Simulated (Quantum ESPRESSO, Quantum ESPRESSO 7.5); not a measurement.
## N on fcc sites of Co(0001), stepped through the coverage

Aim: how the results for N on fcc sites of Co(0001) change with the coverage.

Method: plane-wave DFT, PBE, GBRV ultrasoft pseudopotentials, in Quantum ESPRESSO 7.5.

**1. Set-up**

The structure is hexagonal, space group P6_3/mmc (No. 194). The conventional cell has a = 2.510 Å, b = 2.510 Å, c = 4.071 Å, α = 90.00°, β = 90.00°, γ = 120.00°. Co has 12 Co at 2.50 to 2.51 Å nearest.

Coordinates:

```cif
data_structure
_symmetry_space_group_name_H-M 'P 1'
_symmetry_Int_Tables_number 1
_cell_length_a 2.5100
_cell_length_b 2.5100
_cell_length_c 4.0712
_cell_angle_alpha 90.000
_cell_angle_beta 90.000
_cell_angle_gamma 120.000
_cell_volume 22.21
loop_
_atom_site_label
_atom_site_type_symbol
_atom_site_fract_x
_atom_site_fract_y
_atom_site_fract_z
_atom_site_occupancy
Co1 Co 0.33333 0.66667 0.25000 1
Co2 Co 0.66667 0.33333 0.75000 1
```

Set-up: Slabs of 3 layers, covered on the upper face; adsorbates and the top layer relax in a periodic cell, the rest is held (the clean slab relaxes both outer layers); a run under open boundaries (ESM, bc1) gives both vacuum levels. Cells of one to 6 surface sites carry the coverages, on meshes of like density; cold smearing of 0.02 Ry. The slabs take the lattice constants of the bulk relaxed by the same program.

Members 0.25, 0.3333, 0.5 and 0.6667 took the same steps and show in the table alone.

**2. Relaxing cell and ions of the reference**

The bulk crystal is relaxed in cell and atoms; the members are built on its lattice constants.

Input file ref.vc.in:

```
&control
  prefix = 'ref.vc'
  outdir = './out'
  pseudo_dir = './pseudo'
  nstep = 40
  forc_conv_thr = 0.0003
  calculation = 'vc-relax'
/
&system
  ibrav = 0
  nat = 2
  ntyp = 1
  ecutwfc = 50
  ecutrho = 250
  occupations = 'smearing'
  smearing = 'mv'
  degauss = 0.02
  nspin = 2
  starting_magnetization(1) = 0.28
/
&electrons
  conv_thr = 1e-09
  mixing_beta = 0.4
  electron_maxstep = 120
/
&ions
/
&cell
  press_conv_thr = 0.3
/
ATOMIC_SPECIES
  Co  58.9332  co_pbe_v1.2.uspp.F.UPF
CELL_PARAMETERS angstrom
  2.51000000000000 0.00000000000000 0.00000000000000
  -1.25500000000000 2.17372376349894 0.00000000000000
  0.00000000000000 0.00000000000000 4.07122000000000
ATOMIC_POSITIONS crystal
  Co  0.333333333333 0.666666666667 0.250000000000
  Co  0.666666666667 0.333333333333 0.750000000000
K_POINTS automatic
  19 19 10 0 0 0
```

Launch:

```sh
OMP_NUM_THREADS=1 mpirun -n 8 pw.x -nk 8 -in ref.vc.in > ref.vc.out
```

What it wrote:

```text
Program PWSCF v.7.5 starts
[citation notice left out]

     Parallel version (MPI & OpenMP), running on       8 processor cores
     Number of MPI processes:                 8
     Threads/MPI process:                     1

     MPI processes distributed on     1 nodes
[...]
Current dimensions of program PWSCF are:
     Max number of different atomic species (ntypx) = 10
     Max number of k-points (npk) =  40000
     Max angular momentum in pseudopotentials (lmaxx) =  4
     Message from routine setup:
     using ibrav=0 with symmetry is DISCOURAGED, use correct ibrav instead

     K-points division:     npool     =       8
     Subspace diagonalization in iterative solution of the eigenvalue problem:
     a serial algorithm will be used

     G-vector sticks info
     --------------------
     sticks:   dense  smooth     PW     G-vecs:    dense   smooth      PW
     Sum         379     313     97                 9909     7199    1303

     Using Slab Decomposition

     bravais-lattice index     =            0
     lattice parameter (alat)  =       4.7432  a.u.
     unit-cell volume          =     149.8992 (a.u.)^3
     number of atoms/cell      =            2
     number of atomic types    =            1
     number of electrons       =        34.00
     number of Kohn-Sham states=           21
     kinetic-energy cutoff     =      50.0000  Ry
     charge density cutoff     =     250.0000  Ry
     scf convergence threshold =      1.0E-09
     mixing beta               =       0.4000
     number of iterations used =            8  plain     mixing
     energy convergence thresh.=      1.0E-04
     force convergence thresh. =      3.0E-04
     press convergence thresh. =      3.0E-01
     Exchange-correlation= SLA  PW   PBE  PBE
                           (   1   4   3   4   0   0   0)
     nstep                     =           40

     celldm(1)=   4.743213  celldm(2)=   0.000000  celldm(3)=   0.000000
     celldm(4)=   0.000000  celldm(5)=   0.000000  celldm(6)=   0.000000

     crystal axes: (cart. coord. in units of alat)
               a(1) = (   1.000000   0.000000   0.000000 )
               a(2) = (  -0.500000   0.866025   0.000000 )
               a(3) = (   0.000000   0.000000   1.622000 )

     reciprocal axes: (cart. coord. in units 2 pi/alat)
               b(1) = (  1.000000  0.577350 -0.000000 )
               b(2) = (  0.000000  1.154701  0.000000 )
               b(3) = (  0.000000 -0.000000  0.616523 )

     PseudoPot. # 1 for Co read from file:
     ./pseudo/co_pbe_v1.2.uspp.F.UPF
     Pseudo is Ultrasoft + core correction, Zval = 17.0
     Generated by new atomic code, or converted to UPF format
     Using radial grid of  863 points,  6 beta functions with:
                l(1) =   0
                l(2) =   0
                l(3) =   1
                l(4) =   1
                l(5) =   2
                l(6) =   2
     Q(r) pseudized with  8 coefficients,  rinner =    1.200   1.200   1.200
                                                       1.200   1.200

     atomic species   valence    mass     pseudopotential
     Co               17.00    58.93320     Co( 1.00)

     Starting magnetic structure
     atomic species   magnetization
     Co              0.280

     24 Sym. Ops., with inversion, found (12 have fractional translation)

   Cartesian axes

     site n.     atom                  positions (alat units)
         1        Co     tau(   1) = (  -0.0000000   0.5773503   0.4055000  )
         2        Co     tau(   2) = (   0.5000000   0.2886751   1.2165000  )

     number of k points=   240  Marzari-Vanderbilt smearing, width (Ry)=  0.0200

     Number of k-points >= 100: set verbosity='high' to print them.

     Dense  grid:     9909 G-vectors     FFT dimensions: (  24,  24,  40)

     Smooth grid:     7199 G-vectors     FFT dimensions: (  24,  24,  36)

     Estimated max dynamical RAM per process >      34.07 MB

     Estimated total dynamical RAM >     238.67 MB

     Check: negative core charge=   -0.000042
     Generating pointlists ...
     new r_m :   0.4107 (alat units)  1.9478 (a.u.) for type    1

     Initial potential from superposition of free atoms

     starting charge      32.0000, renormalised to      34.0000
     Starting wfcs are   26 randomized atomic wfcs

     total cpu time spent up to now is        1.8 secs

     per-process dynamical memory:    33.0 Mb

     Self-consistent Calculation

     iteration #  1     ecut=    50.00 Ry     beta= 0.40
     Davidson diagonalization with overlap
     ethr =  1.00E-02,  avg # of iterations =  2.5

     total cpu time spent up to now is        5.2 secs

     total energy              =    -592.67107881 Ry
     estimated scf accuracy    <      13.89370018 Ry

     total magnetization       =     4.24 Bohr mag/cell
     absolute magnetization    =     4.40 Bohr mag/cell

     iteration #  2     ecut=    50.00 Ry     beta= 0.40
[...]
total energy              =    -596.13312043 Ry
     estimated scf accuracy    <       4.47456647 Ry

     total magnetization       =     3.06 Bohr mag/cell
     absolute magnetization    =     3.42 Bohr mag/cell

     iteration #  3     ecut=    50.00 Ry     beta= 0.40
[...]
total energy              =    -596.95369739 Ry
     estimated scf accuracy    <       0.10179322 Ry

     total magnetization       =     3.97 Bohr mag/cell
     absolute magnetization    =     4.35 Bohr mag/cell

     iteration #  4     ecut=    50.00 Ry     beta= 0.40
[...]
total energy              =    -596.97588065 Ry
     estimated scf accuracy    <       0.02699709 Ry

     total magnetization       =     3.54 Bohr mag/cell
     absolute magnetization    =     3.99 Bohr mag/cell

     iteration #  5     ecut=    50.00 Ry     beta= 0.40
[...]
total energy              =    -596.97744580 Ry
     estimated scf accuracy    <       0.00852286 Ry

     total magnetization       =     3.43 Bohr mag/cell
     absolute magnetization    =     3.88 Bohr mag/cell

     iteration #  6     ecut=    50.00 Ry     beta= 0.40
[...]
total energy              =    -596.97890388 Ry
     estimated scf accuracy    <       0.00050991 Ry

     total magnetization       =     3.36 Bohr mag/cell
     absolute magnetization    =     3.76 Bohr mag/cell

[...]
number of scf cycles    =   2
     number of bfgs steps    =   1

     enthalpy           old  =    -596.9790740855 Ry
     enthalpy           new  =    -596.9797389598 Ry

     CASE: enthalpy          _new < enthalpy          _old

     new trust radius        =       0.0015173953 bohr
     new conv_thr            =            1.0E-11 Ry

     new unit-cell volume =    146.16044 a.u.^3 (    21.65874 Ang^3 )
     density =      9.03662 g/cm^3

CELL_PARAMETERS (angstrom)
   2.490083731  -0.000000000  -0.000000000
  -1.245041866   2.156475769  -0.000000000
  -0.000000000  -0.000000000   4.033431701

ATOMIC_POSITIONS (crystal)
Co               0.3333333333        0.6666666667        0.2500000000
Co               0.6666666667        0.3333333333        0.7500000000

[...]
NEW-OLD atomic charge density approx. for the potential
     New effective cutoffs (rho, wfc):  252.44   50.94

     Check: negative core charge=   -0.000046
     Generating pointlists ...

     total cpu time spent up to now is       62.6 secs

     per-process dynamical memory:    38.3 Mb

     Self-consistent Calculation

     iteration #  1     ecut=    50.00 Ry     beta= 0.40
     Davidson diagonalization with overlap
     ethr =  1.00E-06,  avg # of iterations =  2.0

     Threshold (ethr) on eigenvalues was too large:
     Diagonalizing with lowered threshold

     Davidson diagonalization with overlap
     ethr =  6.44E-10,  avg # of iterations =  4.1

     total cpu time spent up to now is       69.3 secs

     total energy              =    -596.97974240 Ry
     estimated scf accuracy    <       0.00000036 Ry

     total magnetization       =     3.29 Bohr mag/cell
     absolute magnetization    =     3.66 Bohr mag/cell

[...]
iteration #  7     ecut=    50.00 Ry     beta= 0.40
[...]
Magnetic moment per site  (integrated on atomic sphere of radius R)
     atom   1 (R=0.411)  charge= 15.6440  magn=  1.7281
     atom   2 (R=0.411)  charge= 15.6440  magn=  1.7281

[...]
End of self-consistent calculation

     Number of k-points >= 100: set verbosity='high' to print the bands.

     the Fermi energy is    18.5238 ev

!    total energy              =    -596.97974252 Ry
     estimated scf accuracy    <          2.1E-12 Ry
     smearing contrib. (-TS)   =       0.00106580 Ry
     internal energy E=F+TS    =    -596.98080832 Ry

     The total energy is F=E-TS. E is the sum of the following terms:
     one-electron contribution =    -308.73711140 Ry
     hartree contribution      =     176.40572775 Ry
     xc contribution           =     -65.36897093 Ry
     ewald contribution        =    -399.28045374 Ry

     total magnetization       =     3.29 Bohr mag/cell
     absolute magnetization    =     3.66 Bohr mag/cell

     convergence has been achieved in   7 iterations

     Forces acting on atoms (cartesian axes, Ry/au):

     atom    1 type  1   force =     0.00000000    0.00000000    0.00000000
     atom    2 type  1   force =    -0.00000000   -0.00000000   -0.00000000

     Total force =     0.000000     Total SCF correction =     0.000000

     Computing stress (Cartesian axis) and pressure

          total   stress  (Ry/bohr**3)                   (kbar)     P=        0.49
   0.00000746   0.00000000   0.00000000            1.10        0.00        0.00
   0.00000000   0.00000746   0.00000000            0.00        1.10        0.00
   0.00000000   0.00000000  -0.00000501            0.00        0.00       -0.74

     Energy error            =      3.6E-06 Ry
     Gradient error          =      5.0E-27 Ry/Bohr
     Cell gradient error     =      1.1E+00 kbar

     number of scf cycles    =   3
     number of bfgs steps    =   2

     enthalpy           old  =    -596.9797389598 Ry
     enthalpy           new  =    -596.9797425228 Ry

     CASE: enthalpy          _new < enthalpy          _old

     new trust radius        =       0.0006410472 bohr
     new conv_thr            =            1.0E-11 Ry

     new unit-cell volume =    146.21189 a.u.^3 (    21.66637 Ang^3 )
     density =      9.03344 g/cm^3

CELL_PARAMETERS (angstrom)
   2.490743906  -0.000000000  -0.000000000
  -1.245371953   2.157047497  -0.000000000
  -0.000000000  -0.000000000   4.032712870

ATOMIC_POSITIONS (crystal)
Co               0.3333333333        0.6666666667        0.2500000000
Co               0.6666666667        0.3333333333        0.7500000000

[...]
NEW-OLD atomic charge density approx. for the potential
     New effective cutoffs (rho, wfc):  252.53   50.95

     Check: negative core charge=   -0.000046
     Generating pointlists ...

     total cpu time spent up to now is       87.0 secs

     per-process dynamical memory:    38.3 Mb

[...]
!    total energy              =    -596.97974290 Ry
[...]
Total force =     0.000000     Total SCF correction =     0.000000
[...]
number of bfgs steps    =   3
[...]
new trust radius        =       0.0002650658 bohr
[...]
!    total energy              =    -596.97974293 Ry
[...]
Total force =     0.000000     Total SCF correction =     0.000000
[...]
Self-consistent Calculation

     iteration #  1     ecut=    50.00 Ry     beta= 0.40
     Davidson diagonalization with overlap
     ethr =  1.00E-06,  avg # of iterations = 11.3

     total cpu time spent up to now is      142.3 secs

     total energy              =    -592.09809082 Ry
     estimated scf accuracy    <      14.60315499 Ry

     total magnetization       =     2.02 Bohr mag/cell
     absolute magnetization    =     2.06 Bohr mag/cell

[...]
iteration # 15     ecut=    50.00 Ry     beta= 0.40
[...]
Magnetic moment per site  (integrated on atomic sphere of radius R)
     atom   1 (R=0.411)  charge= 15.6436  magn=  1.7282
     atom   2 (R=0.411)  charge= 15.6436  magn=  1.7282

[...]
End of self-consistent calculation

     Number of k-points >= 100: set verbosity='high' to print the bands.

     the Fermi energy is    18.5182 ev

!    total energy              =    -596.97956458 Ry
     estimated scf accuracy    <          9.2E-12 Ry
     smearing contrib. (-TS)   =       0.00107171 Ry
     internal energy E=F+TS    =    -596.98063629 Ry

     The total energy is F=E-TS. E is the sum of the following terms:
     one-electron contribution =    -308.79146899 Ry
     hartree contribution      =     176.42661106 Ry
     xc contribution           =     -65.36868012 Ry
     ewald contribution        =    -399.24709824 Ry

     total magnetization       =     3.29 Bohr mag/cell
     absolute magnetization    =     3.66 Bohr mag/cell

     convergence has been achieved in  15 iterations

     Forces acting on atoms (cartesian axes, Ry/au):

     atom    1 type  1   force =    -0.00000000   -0.00000000   -0.00000000
     atom    2 type  1   force =     0.00000000    0.00000000    0.00000000

     Total force =     0.000000     Total SCF correction =     0.000000

     Computing stress (Cartesian axis) and pressure

          total   stress  (Ry/bohr**3)                   (kbar)     P=       -0.83
  -0.00000518   0.00000000  -0.00000000           -0.76        0.00       -0.00
   0.00000000  -0.00000518  -0.00000000            0.00       -0.76       -0.00
   0.00000000   0.00000000  -0.00000656            0.00        0.00       -0.96

[...]
=------------------------------------------------------------------------------=
   JOB DONE.
=------------------------------------------------------------------------------=
[...]
```

The job ended after 3.1 min (8 MPI ranks of Arm Neoverse N1, shared host; peak memory 0.57 GiB).

Relaxation path:

| step | energy less that of the first step (eV) | largest force (eV/Å) | volume (Å³) |
| --- | --- | --- | --- |
| 1 | 0.0000 | 0.0000 | 22.21 |
| 2 | -0.0090 | 0.0000 | 21.63 |
| 3 | -0.0091 | 0.0000 | 21.66 |
| 4 | -0.0091 | 0.0000 | 21.67 |
| 5 | -0.0091 | 0.0000 | 21.66 |
| 6 | -0.0067 | 0.0000 | 21.66 |

| conventional cell, symmetrised | before | after | change |
| --- | --- | --- | --- |
| a (Å) | 2.510 | 2.491 | -0.8 % |
| b (Å) | 2.510 | 2.491 | -0.8 % |
| c (Å) | 4.071 | 4.032 | -1.0 % |
| volume (Å³/atom) | 11.11 | 10.83 | -2.5 % |

Final coordinates:

```
CELL_PARAMETERS angstrom
2.49075 0.00000 0.00000
-1.24537 2.15705 0.00000
0.00000 0.00000 4.03227
ATOMIC_POSITIONS crystal
Co 0.33333 0.66667 0.25000
Co 0.66667 0.33333 0.75000
```

 The last row is no step: it is a fresh SCF in the final cell with a new plane-wave basis, +2 meV from the row before.

Numbers from this step:

```
free energy            : -8122.3208 eV
Fermi energy           : 18.52 eV
magnetization          : 3.29 μB
absolute magnetization : 3.66 μB
site moments           : 1.728, 1.728 μB
```

(Continued in part 2 of 10.)

[Logs are printed without paths, hosts, clocks, repeated set-up lines and the standing remarks that a program may print on its own settings, such as how far it seeks lower states.]

[Hosts, paths, dates, database ids (printed as entryN), source tags and the programs' standing remarks are cut or masked in the printed files.]

[Maps of the electrostatic potential energy from the unnamed code leave out the sawtooth potential of an applied field or a dipole correction, so their vacuum need not be flat; planar profiles and work functions include it.]
